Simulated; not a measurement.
Si2Sn as one 6-atom ordering (P-3m1) on the diamond lattice, relaxed with r2SCAN. It is trigonal, P-3m1 (No. 164); a = 4.120 Å, c = 10.085 Å in the conventional setting, 24.71 Å³ an atom. Si has 4 Si at 2.35–2.48 Å; Si has 1 Si at 2.35 Å and 3 Sn at 2.55 Å; Sn has 3 Si at 2.55 Å and 1 Sn at 2.82 Å.

```cif
data_structure
_symmetry_space_group_name_H-M 'P-3m1'
_symmetry_Int_Tables_number 164
_cell_length_a 4.1204
_cell_length_b 4.1204
_cell_length_c 10.0845
_cell_angle_alpha 90.000
_cell_angle_beta 90.000
_cell_angle_gamma 120.000
_cell_volume 148.27
loop_
_atom_site_label
_atom_site_type_symbol
_atom_site_symmetry_multiplicity
_atom_site_Wyckoff_symbol
_atom_site_fract_x
_atom_site_fract_y
_atom_site_fract_z
_atom_site_occupancy
Si1 Si 2 d 0.66667 0.33333 0.53494 1
Si2 Si 2 d 0.33333 0.66667 0.23219 1
Sn1 Sn 2 c 0.00000 0.00000 0.86006 1
```

3 runs of a PAW code on this cell differ in the functional (and in the settings that go with it). Levels are in eV from each run's valence top; v1 is the last filled band, c1 the first empty one.

Run A, mean stress 0.0 GPa (compression positive):
```
point     v2     v1    c1    c2
    Γ   0.00   0.00  0.31  1.74
    M  -1.93  -1.87  0.56  0.75
    K  -2.53  -1.97  1.15  1.63
    A  -0.43  -0.43  0.35  1.90
    L  -1.51  -1.37  0.52  0.97
    H  -3.04  -2.66  2.89  3.08
```

Run B, mean stress -0.3 GPa (compression positive):
```
point     v2     v1    c1    c2
    Γ   0.00   0.00  0.62  2.07
    M  -1.99  -1.92  0.90  1.06
    K  -2.63  -1.99  1.52  1.96
    A  -0.44  -0.44  0.68  2.26
    L  -1.54  -1.40  0.87  1.28
    H  -3.16  -2.71  3.33  3.46
```

Run C, mean stress +1.5 GPa (compression positive):
```
point     v2     v1    c1    c2
    Γ   0.00   0.00  0.07  1.30
    M  -1.83  -1.76  0.40  0.58
    K  -2.39  -1.85  0.95  1.42
    A  -0.41  -0.41  0.13  1.61
    L  -1.42  -1.29  0.35  0.71
    H  -2.89  -2.53  2.62  2.82
```

Question: Match the runs to PBE, r2SCAN, HSE06.

Answer: A is r2SCAN, B is HSE06, C is PBE. In order of the gap: PBE 0.07, r2SCAN 0.31, HSE06 0.62 eV.

No spin polarisation and no zero-point or thermal motion; the cell was built from a prototype and may be hypothetical.

Spin-orbit coupling is left out, which matters wherever the heavy atoms make up the band edges.

The program warns that its thresholds are loose for a hybrid's stress.

Gaps or overlaps of about a tenth of an eV are at the limit of these meshes: between the points read a gap can be smaller or closed.

The meshes of the hybrids are coarse, so their gaps aren't converged to the digits shown.

Wall times with 6 atoms in the input: PBE band structure, 13 s; r2SCAN single point, 20 s; r2SCAN relaxation, 27 s; PBE relaxation, 60 s; HSE06 single point, 2.5 min. They ran on 4 threads of Arm Neoverse N1. Launch command: `dft run input.yaml --threads 4 --pin off --max-ram 6451MiB --backend cpu --events-out ev --progress --plain --runs-dir out`. Each time covers all that its run computed. The hosts were shared with other jobs. The program was a development build.
